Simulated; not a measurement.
A plane-wave DFT run (scalar-relativistic PAW potentials unless the input names others): input and command.

```yaml
crystal:
  lattice:
    - [-2.5068848229, 2.5068848229, 2.5068848229]
    - [2.5068848229, -2.5068848229, 2.5068848229]
    - [2.5068848229, 2.5068848229, -2.5068848229]
  atoms:
    - { symbol: Cr, position: [0.0, 0.5, 0.5] }
    - { symbol: Cr, position: [0.5, 0.0, 0.5] }
    - { symbol: Cr, position: [0.5, 0.5, 0.0] }
    - { symbol: B, position: [0.5, 0.5, 0.5] }
    - { symbol: B, position: [0.5, 0.0, 0.0] }
    - { symbol: B, position: [0.0, 0.5, 0.0] }
    - { symbol: B, position: [0.0, 0.0, 0.5] }
basis:
  ecutwfc: 420
kpoints:
  mp_grid: { grid: [10, 10, 10] }
hamiltonian:
  xc: pbe
scf:
  occupations: { method: gaussian, width: 0.1 }
  mixing: { algorithm: broyden, beta: 1.0, ndim: 1, preconditioner: none }
  max_iter: 75
output:
  forces: true
  eigenvalues: true
  stress: true
```

```bash
dft run input.yaml --threads 1 --pin off --max-ram 2560MiB --backend cpu --events-out ev --progress --plain --runs-dir out
```

Abridged log:
```
Pseudopotentials: kind: paw
Pseudopotential: Cr, paw, valence charge 14, recommended cutoff 420 eV (normal)
Pseudopotential: B, paw, valence charge 3, recommended cutoff 420 eV (normal)
Functional definition: PBE
Crystal: 7 atoms, lattice volume = 63.018 Å³
Basis set: ecut = 420 eV, 1253 PW (Γ), exchange–correlation on 60×60×60 points (8 copies of the dense FFT grid, shifted against one another)
Bands: 34, of which v1, the nominal top of the filled ones, is band 27 counted from 1 (26 counted from 0)
Symmetry: 48 space group operations
Space group: Im-3m (ITA 229), of the structure as read, at distance tolerance 4.0e-5 Å
k-points: 47 of 1000
Initial density: superposition of atomic densities (neutral atoms: chi_scale 0, normalization atom), corrected by the library's trained network
Initial wavefunctions: pseudopotential atomic-orbital guess
Functional: x = pbe(κ = 0.804, μ = 0.21951497), c = pbe(β = 0.06672455)
SCF iter   1: F=—  HF=-10754.622105 eV  |F-HF|=—  |Δ(HF+E_count)|=         —  Δρ=2.55e-2  dr2=3.89e-1  ethr=1.77e-3  ⟨swp⟩=4.6  Hψ=5957  notcnv=0
SCF iter   2: F=—  HF=-10755.813614 eV  |F-HF|=—  |Δ(HF+E_count)|=    1.19e0  Δρ=1.06e-1  dr2=7.67e0  ethr=7.20e-4  ⟨swp⟩=3.3  Hψ=4071  notcnv=0  defer=36  κ⁻¹=1.0e0(r=1)
SCF iter   3: F=—  HF=-10754.558649 eV  |F-HF|=—  |Δ(HF+E_count)|=    1.25e0  Δρ=7.27e-3  dr2=2.58e-2  ethr=7.20e-4  ⟨swp⟩=3.1  Hψ=3949  notcnv=0  defer=35  κ⁻¹=1.0e0(r=1)
SCF iter   4: F=—  HF=-10754.554460 eV  |F-HF|=—  |Δ(HF+E_count)|=   4.19e-3  Δρ=5.78e-3  dr2=1.17e-2  ethr=4.78e-5  ⟨swp⟩=2.3  Hψ=3073  notcnv=0  defer=35  κ⁻¹=1.0e0(r=1)
SCF iter   5: F=—  HF=-10754.553234 eV  |F-HF|=—  |Δ(HF+E_count)|=   1.23e-3  Δρ=6.11e-3  dr2=2.43e-2  ethr=2.16e-5  ⟨swp⟩=2.1  Hψ=2729  notcnv=0  defer=35  κ⁻¹=1.0e0(r=1)
SCF iter   6: F=—  HF=-10754.565744 eV  |F-HF|=—  |Δ(HF+E_count)|=   1.25e-2  Δρ=1.16e-2  dr2=9.41e-2  ethr=2.16e-5  ⟨swp⟩=2.7  Hψ=3228  notcnv=0  defer=34  κ⁻¹=1.0e0(r=1)
SCF iter   7: F=—  HF=-10754.549489 eV  |F-HF|=—  |Δ(HF+E_count)|=   1.63e-2  Δρ=1.66e-3  dr2=1.03e-3  ethr=2.16e-5  ⟨swp⟩=2.0  Hψ=3223  notcnv=0  defer=32  κ⁻¹=1.0e0(r=1)
SCF iter   8: F=—  HF=-10754.549764 eV  |F-HF|=—  |Δ(HF+E_count)|=   2.75e-4  Δρ=2.40e-3  dr2=2.83e-3  ethr=1.91e-6  ⟨swp⟩=2.0  Hψ=2908  notcnv=0  defer=32  κ⁻¹=1.0e0(r=1)
   ...
SCF iter  16: F=—  HF=-10754.549084 eV  |F-HF|=—  |Δ(HF+E_count)|=   2.96e-6  Δρ=2.08e-4  dr2=3.10e-5  ethr=1.34e-8  ⟨swp⟩=2.2  Hψ=2861  notcnv=0  defer=34  κ⁻¹=1.0e0(r=1)
SCF iter  17: F=—  HF=-10754.549078 eV  |F-HF|=—  |Δ(HF+E_count)|=   5.54e-6  Δρ=4.61e-5  dr2=8.67e-7  ethr=1.34e-8  ⟨swp⟩=2.0  Hψ=2357  notcnv=0  defer=34  κ⁻¹=1.0e0(r=1)
SCF iter  18: F=—  HF=-10754.549079 eV  |F-HF|=—  |Δ(HF+E_count)|=   5.85e-7  Δρ=8.79e-5  dr2=4.26e-6  ethr=1.61e-9  ⟨swp⟩=2.0  Hψ=2875  notcnv=0  defer=34  κ⁻¹=1.0e0(r=1)
SCF iter  19: F=—  HF=-10754.549078 eV  |F-HF|=—  |Δ(HF+E_count)|=   7.73e-7  Δρ=2.68e-5  dr2=5.14e-7  ethr=1.61e-9  ⟨swp⟩=2.0  Hψ=2814  notcnv=0  defer=34  κ⁻¹=1.0e0(r=1)
SCF iter  20: F=—  HF=-10754.549078 eV  |F-HF|=—  |Δ(HF+E_count)|=   4.48e-8  Δρ=1.76e-5  dr2=1.70e-7  ethr=9.53e-10  ⟨swp⟩=2.0  Hψ=2284  notcnv=0  defer=34  κ⁻¹=1.0e0(r=1)
SCF iter  21: F=—  HF=-10754.549078 eV  |F-HF|=—  |Δ(HF+E_count)|=   3.25e-8  Δρ=1.47e-5  dr2=1.24e-7  ethr=1.85e-10  ⟨swp⟩=7.4  Hψ=5517  notcnv=0  κ⁻¹=1.0e0(r=1)
SCF iter  22: F=—  HF=-10754.549078 eV  |F-HF|=—  |Δ(HF+E_count)|=   3.41e-7  Δρ=5.63e-5  dr2=2.20e-6  ethr=1.85e-10  ⟨swp⟩=6.0  Hψ=6535  notcnv=0  κ⁻¹=1.0e0(r=1)
SCF iter  23: F=-10754.549078 eV  HF=-10754.549078 eV  |F-HF|=6.22e-9  |Δ(HF+E_count)|=   3.63e-7  Δρ=4.27e-6  dr2=7.07e-9  ethr=1.85e-10  ⟨swp⟩=3.7  Hψ=6302  notcnv=0
SCF 1 converged in 23 iterations: F = -10754.549078 eV  dr2 = 7.07e-9
SCF converged after 23 iterations
Stability not checked: this state was not tested for a lower state beside it, because the mixer in use, unlike msr1, does not test its closes by its own steps (another_mixer; see scf.mixing.algorithm and scf.lower_state_search)
Free energy (F): -10754.549078 eV
Harris-Foulkes:  -10754.549078 eV  (|F-HF|=6.22e-9)
Internal energy: -10754.517672 eV  (E = F + TS)
E sigma→0 (E₀):  -10754.533375 eV
Entropy (-TS):   -0.031406 eV (-4.487 meV/atom)
Fermi energy:    15.300279 eV
--- Forces (eV/Å), atoms counted from 1 ---
  atom   1  Cr     0.00000000     0.00000000     0.00000000
  atom   2  Cr     0.00000000     0.00000000     0.00000000
  atom   3  Cr     0.00000000     0.00000000     0.00000000
  atom   4  B      0.00000000     0.00000000     0.00000000
  atom   5  B      0.00000000     0.00000000     0.00000000
  atom   6  B      0.00000000     0.00000000     0.00000000
  atom   7  B      0.00000000     0.00000000     0.00000000
--- Stress (GPa, compression-positive) ---
        0.043150       0.000000       0.000000
        0.000000       0.043150       0.000000
        0.000000       0.000000       0.043150
  P = ⅓ Tr σ = 0.0431 GPa (0.431 kbar)
```

One setting here is unusual or wrong in general: mixing far too strong (scf.mixing: not typed → {"algorithm": "broyden", "beta": 1.0, "ndim": 1, "preconditioner": "none"}). For this cell it did little harm to the result: the run converged in 23 SCF iterations with an energy at zero smearing within 0.01 meV/atom of the reference's, pressure 0.04 GPa, largest force 0.000 eV/Å, no gap on the mesh. A reference run on usual settings, whose relaxation ended at this geometry, converged, and the end of its own relaxation has pressure 0.04 GPa, largest force 0.000 eV/Å, no gap on the mesh.

It took 15 s on 1 thread of Arm Neoverse V1, with other jobs on the host, peak memory 0.35 GiB.